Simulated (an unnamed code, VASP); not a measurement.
TiH: VASP beside the unnamed code

```
Ti H
1.0
     2.25029    0.00000    0.00000
    -1.12515    1.94881    0.00000
     0.00000    0.00000    5.45894
Ti H
1 1
Direct
  0.00000 0.00000 0.43384
  0.00000 0.00000 0.84496
```

Alike in both runs: task single point; functional PBE; k mesh 12 × 12 × 4; occupations gaussian, width 0.1 eV; no spin polarisation.

```csv
,VASP,unnamed code
version,VASP 6.6.1,unnamed code
potentials or method,"VASP PAW PBE potentials, release 64 (Ti_sv, H)","scalar-relativistic, plane waves, PAW"
plane-wave cutoff (eV),520,420
valence electrons in the cell,13,13
```

|  | VASP | unnamed code | unnamed code less VASP |
| --- | --- | --- | --- |
| gap on the k mesh at the Fermi level (eV) | none | none | - |
| pressure (GPa) | 23.8 | 23.1 | -0.67 |
| largest component of the traceless stress (GPa) | 42.17 | 41.19 | -0.987 |
| rms of the force components (eV/Å) | 0.371 | 0.366 | -0.0052 |

Atom by atom the forces differ by 0.005 eV/Å (rms over components). A gap of «none» marks a metal or a gap that the smearing closes. With one functional, cell and mesh, what is left measures potentials, basis and numerics.

Caveats: so large a pressure means that the cell lies far from this level's equilibrium, or that cutoff or potentials fall short (VASP).

Cost of the runs:

|  | VASP | unnamed code |
| --- | --- | --- |
| wall time | not given | 1.4 s |
| run on | 1 core | 1 thread |
| processor | Intel Xeon Platinum 8259CL (Skylake/Cascade Lake) | Intel Xeon Platinum 8488C (Sapphire Rapids) |
| launch command | `mpirun -np 1 vasp_std > vasp.out` | `dft run input.yaml --threads 1 --pin off --max-ram 2560MiB --backend cpu --events-out ev --progress --plain --runs-dir out` |

Each run was timed once on a host shared with other jobs, which can slow it. A run may also have computed things that aren't shown. The unnamed code was a development build. These times show the scale of the cost.
